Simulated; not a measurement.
**Surface calculation: diamond Si (100), 6 layers**

The slab is cut from the diamond crystal, the stable phase, as relaxed on PAW files (19.70 Å³/atom), with 16 Å of vacuum and a dipole correction:

```
Si
1.0
     3.81974    0.00000    0.00000
     0.00000    3.81974    0.00000
     0.00000    0.00000   22.75240
Si
6
Direct
  0.75000 0.00000 0.35161
  0.25000 0.00000 0.41097
  0.25000 0.50000 0.47032
  0.75000 0.50000 0.52968
  0.75000 0.00000 0.58903
  0.25000 0.00000 0.64839
```

All numbers are LDA results (scalar-relativistic) from the program, with a Γ-centred 8×8×1 k mesh, Fermi–Dirac smearing of 0.02 eV, no spin polarisation. Methods: LAPW: all electrons, basis error target 1 meV/atom; PAW: frozen-core files, cutoff 420 eV.

The bulk energy comes from a cell in the slab's orientation on a 8×8×6 mesh. The surface energy is (E(slab) − N·E(bulk))/2A at zero smearing, the mean of both faces; thin slabs carry quantum-size effects.

The PAW files were made under PBE. Real surfaces of this kind reconstruct, which a 1×1 cell forbids.

Question: As cut, the LAPW slab lies 4.227 eV above 6 atoms of bulk. What surface energy is that?

Answer: Over two faces of 14.59 Å² it is 144.9 meV/Å², and times 16.02 J/m² per eV/Å² that gives γ = 2.321 J/m².

```
method  γ as cut (J/m²)  γ relaxed (J/m²)  Φ as cut (eV)  Φ relaxed (eV)
  LAPW            2.321             2.318           5.48            5.47
```

Question: How do the spacings between the planes relax?

Answer: From the bottom face up: d12 -1.9 % of 1.350 Å, d23 +0.2 % of 1.350 Å, d34 -0.7 % of 1.350 Å, d45 +0.2 % of 1.350 Å, d56 -1.9 % of 1.350 Å.

Question: What changes if the images along the normal are cut off in place of the dipole correction?

Answer: LAPW then gives: no gap, work function 5.48 eV; PAW: no gap, work function 5.47 eV.

Question: A 2p core hole is made on one atom of each kind in every 1×1 cell (PAW hole dataset, neutral cell, valence without spin). What does it cost by layer?

Answer: layer 1 98.43 eV, layer 2 98.71 eV, layer 3 98.83 eV. Shifts between layers mean more than the absolute values, and a whole layer of holes screens otherwise than one hole.

Cost: 9 timed runs behind this (inputs of 4 to 6 atoms) took 2.6 s to 2.2 min of wall time each (median 32 s), on 2 threads of Arm Neoverse V1. Launch command: `dft run input.yaml --threads 2 --pin off --max-ram 4096MiB --backend cpu --events-out ev --progress --plain --runs-dir out`. The hosts were shared with other jobs. The program was a development build.
